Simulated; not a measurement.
As2Te3 (tetradymite) was relaxed with 3 functionals in a PAW code, cell and atoms free, the symmetry of the start kept (meshes: PBE-D3(BJ) 8×8×8, r2SCAN+rVV10 6×6×6, PBE-D4 6×6×6). Spin-unpolarised throughout. Whether this structure exists isn't addressed.

The r2SCAN+rVV10 result:
```cif
data_structure
_symmetry_space_group_name_H-M 'R-3m:H'
_symmetry_Int_Tables_number 166
_cell_length_a 4.0438
_cell_length_b 4.0438
_cell_length_c 29.9209
_cell_angle_alpha 90.000
_cell_angle_beta 90.000
_cell_angle_gamma 120.000
_cell_volume 423.73
loop_
_atom_site_label
_atom_site_type_symbol
_atom_site_symmetry_multiplicity
_atom_site_Wyckoff_symbol
_atom_site_fract_x
_atom_site_fract_y
_atom_site_fract_z
_atom_site_occupancy
As1 As 6 c 0.66667 0.33333 0.72815 1
Te1 Te 6 c 0.33333 0.66667 0.88514 1
Te2 Te 3 a 0.00000 0.00000 0.00000 1
```

The symmetry is R-3m (No. 166, trigonal); a = 4.044 Å, c = 29.921 Å in the conventional setting, 28.25 Å³ an atom. As is surrounded by 6 Te at 2.83–2.97 Å; Te is surrounded by 3 As at 2.83 Å; Te is surrounded by 6 As at 2.97 Å.

Q: What lattice does PBE-D3(BJ) give?

A: a = 4.053 Å, c = 28.456 Å; the volume differs by -4.5 % from r2SCAN+rVV10's. As is surrounded by 6 Te at 2.83–2.97 Å; Te is surrounded by 3 As at 2.83 Å; Te is surrounded by 6 As at 2.97 Å.

Q: What lattice does PBE-D4 give?

A: a = 4.043 Å, c = 28.666 Å; the volume differs by -4.2 % from r2SCAN+rVV10's. Around As lie 6 Te at 2.83–2.96 Å; around Te lie 3 As at 2.83 Å; around Te lie 6 As at 2.96 Å.

Wall times with 5 atoms in the input: PBE band structure, 11 s; PBE-D4 relaxation, 18 s; PBE-D3(BJ) relaxation, 45 s; r2SCAN+rVV10 relaxation, 2.1 min. They ran on 2 threads of AMD EPYC 7R13 (Zen 3). Launch command: `dft run input.yaml --threads 2 --pin off --max-ram 29491MiB --backend cpu --events-out ev --progress --plain --runs-dir out`. The times give a sense of scale, and aren't a controlled comparison. The hosts were shared, and the program was a development build.
